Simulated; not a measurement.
## Gd (hcp)

Computed with an electronic-structure code (plane waves, PAW, 420 eV cutoff): PBE, scalar-relativistic, collinear spin, 14×14×8 k-mesh, Gaussian smearing of 0.05 eV; PAW files: the program's generated set soft_2.

```xyz
2
Lattice="3.6465 0.0000 0.0000 -1.8232 3.1579 0.0000 0.0000 0.0000 5.8308" Properties=species:S:1:pos:R:3 pbc="T T T"
Gd    0.0000    2.1053    4.3731
Gd    1.8232    1.0526    1.4577
```

The geometry is fixed. Moments are started on Gd in several ways. Signs follow the order of those atoms. q is the propagation vector of an order in a doubled cell, in units of this cell's reciprocal vectors; doubled cells take an equivalent mesh or are counted from a ferromagnetic run in the same cell, unless said otherwise. Energies count from the first row, the state in which the cell was relaxed.

The starts:
- ferromagnetic
- no spin polarisation
- antiferromagnetic in the cell, signs +-
- antiparallel, q = (0, 0, 1/2), signs ++--
- antiparallel, q = (0, 1/2, 0), signs ++--
- antiparallel, q = (0, 1/2, 1/2), signs ++--

Question: Which start ends lowest?

Answer: Lowest: antiferromagnetic in the cell, signs +-.

```tsv
start	largest typed moment (μB)	ΔE (meV/atom)	gap on the mesh (eV)	P (GPa)	final spin moments (μB)
ferromagnetic	7.00	0.0	metal	0.0	Gd 7.39
no spin polarisation	0.00	7474.0	metal	-3.3	none
antiferromagnetic in the cell, signs +-	7.00	-5.5	metal	-0.7	Gd 7.26, -7.26
antiparallel, q = (0, 0, 1/2), signs ++--	7.00	5.9	metal	0.0	Gd 7.32, -7.32
antiparallel, q = (0, 1/2, 0), signs ++--	7.00	7.2	metal	-0.6	Gd 7.24, -7.24
antiparallel, q = (0, 1/2, 1/2), signs ++--	7.00	8.6	metal	-0.4	Gd 7.24, -7.24
```

The program noted a lower state or an instability beside: antiparallel, q = (0, 0, 1/2), signs ++--; antiparallel, q = (0, 1/2, 1/2), signs ++--. The lower rows of the table may be what it saw.

These rows ran on a mesh that isn't the equal of the first row's, so their energies carry a mesh error: antiparallel, q = (0, 1/2, 1/2), signs ++--.

The doubled cells keep the moments of one cell parallel, so none builds on the lowest order.

The row without spin polarisation prices the pairing of the open shell's electrons, not a magnetic ordering energy.

Relaxed again in its lowest state, the crystal takes 32.85 Å³/atom against the 33.57 of these rows, with moments up to 7.26 μB, and lies 7 meV/atom under the first row.

Only orders that fit these small cells were tried, so the real crystal's order may be another.

Without a U the 4f levels of Gd lie too near the Fermi level, so their share of the states there, and what hangs on it, is overstated. No spin–orbit coupling, a notable omission for heavy elements. Site moments are of spin, integrated over atomic spheres.

A lower state of the open shells can't be excluded.

Cost: 8 of the runs behind this (inputs of 2 to 4 atoms) took 6.8 to 64 s of wall time each (median 32 s), on 2 to 8 threads (processor not recorded). For example: PBE single point (6 runs, 2 to 4 atoms), 6.8 to 55 s each on 2 to 8 threads; PBE cell relaxation (2 atoms), 37 s on 2 threads. The times give a sense of scale, and aren't a controlled comparison. The program was a development build.
